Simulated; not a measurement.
Crystal: SnS.

```
CELL_PARAMETERS angstrom
3.66318 0.00000 0.00000
0.00000 3.66318 0.00000
0.00000 0.00000 3.66318
ATOMIC_POSITIONS crystal
Sn 0.00000 0.00000 0.00000
S 0.50000 0.50000 0.50000
```

The cell was built by a generator and needn't be a form met in nature.

```yaml
Program: an electronic-structure code
Task: relaxation of cell and atoms
Functional: HSE03
Potentials_or_basis: built-in PAW
Cutoff: "420 eV (not typed: the program's choice for these potentials)"
k_mesh: 4 × 4 × 4
Occupations: fermi-dirac, width 0.05 eV
Spin: no spin polarisation
```

At the start: volume 24.58 Å³/atom.

Problem. How do energy, volume and symmetry change on relaxing?

Solution. It ends after 5 steps and the volume is 22.02 Å³/atom (-10.4 %); space group Pm-3m (No. 221, to 0.05 Å).

Step by step:
| step | energy change (eV) | largest force (eV/Å) | volume (Å³) |
| --- | --- | --- | --- |
| 1 | 0.0000 | 0.0000 | 49.16 |
| 2 | -0.0984 | 0.0000 | 42.79 |
| 3 | -0.1056 | 0.0000 | 44.28 |
| 4 | -0.1060 | 0.0000 | 44.04 |
| 5 | -0.1050 | 0.0000 | 44.04 |

Final structure:
```yaml
crystal:
  lattice:
    - [3.53145, 0.00000, 0.00000]
    - [0.00000, 3.53145, 0.00000]
    - [0.00000, 0.00000, 3.53145]
  atoms:
    - { symbol: Sn, position: [0.00000, 0.00000, 0.00000] }
    - { symbol: S, position: [0.50000, 0.50000, 0.50000] }
```

Caveat: the k mesh is coarse (spacing up to 0.43 Å⁻¹), so the values aren't converged, least of all with exact exchange; the plane-wave basis is chosen anew once the cell has moved, so the energies of steps on either side of that aren't comparable; the PAW data sets come from PBE, with cores solved anew for the run's functional, which leaves a small shift of forces and pressure.

A run of the HSE03 cell relaxation behind this (2 atoms in its input) took 37 s on 2 threads of Arm Neoverse V1, with a peak memory of 0.71 GiB. The command was `dft run input.yaml --threads 2 --pin off --max-ram 5632MiB --backend cpu --events-out ev --progress --plain --runs-dir out`. The host was shared, and the program was a development build.
